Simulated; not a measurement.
Computed with an electronic-structure code, DFT PBE, scalar-relativistic, plane waves, PAW, and for the lanthanide a 4f-in-core norm-conserving potential. Settings: cutoff 690 eV, Γ-centred meshes spaced at most about 0.3 Å⁻¹, and about 0.25 Å⁻¹ or finer for metals (2π included), Gaussian smearing. No spin polarisation.

Temperature and zero-point effects are left out.

Two relaxed structures of Tm2GeF2:

1.

```xyz
5
Lattice="4.0834 0.0000 0.0000 -2.0417 3.5363 0.0000 0.0000 0.0000 6.3906" Properties=species:S:1:pos:R:3 pbc="T T T"
Tm    2.0417    1.1788    1.5561
Tm    0.0000    2.3575    4.8345
Ge    0.0000    0.0000    0.0000
F     0.0000    2.3575    2.5914
F     2.0417    1.1788    3.7992
```

2.

```xyz
5
Lattice="-2.0674 2.0674 5.7198 2.0674 -2.0674 5.7198 2.0674 2.0674 -5.7198" Properties=species:S:1:pos:R:3 pbc="T T T"
Tm    2.0674    0.0000    2.8599
Tm    0.0000    0.0000    0.0000
Ge    0.0000    2.0674    2.8599
F     2.0674    0.0000    5.1044
F     2.0674    0.0000    0.6154
```

Task: Which is lower in energy, and by how much?

Result: Cell 1 is lower, by 8 meV/atom. Cell 1 has space group P-3m1 (No. 164), 18.5 Å³/atom and a gap of 0.42 eV on its mesh; cell 2 has space group I-4m2 (No. 119), 19.6 Å³/atom and no gap. The shortest distance is 2.24 Å (Tm–F) in cell 1 and 2.16 Å (Tm–F) in cell 2. The denser one is the lower, and pressure would at first widen the difference. In cell 1, around Tm lie 1 F at 2.24 Å, 3 F at 2.57 Å and 3 Ge at 2.82 Å; around Ge lie 6 Tm at 2.82 Å; F has 1 Tm at 2.24 Å, 3 Tm at 2.57 Å and 3 F at 2.65 Å. In cell 2, Tm on its first site is surrounded by 2 F at 2.24 Å and 4 Ge at 2.92 Å; Ge has 4 Tm at 2.92 Å; F has 3 Tm at 2.16–2.24 Å; 1 more site not described. Both come from invented guesses.

The k mesh leaves some 4 meV/atom of noise in the energy of each metallic cell. Kohn–Sham gaps at this level usually fall short of measured ones. Cells relaxed within their symmetry can be saddle points.

The lanthanide is trivalent by construction, without f bands, f moments or other valences.
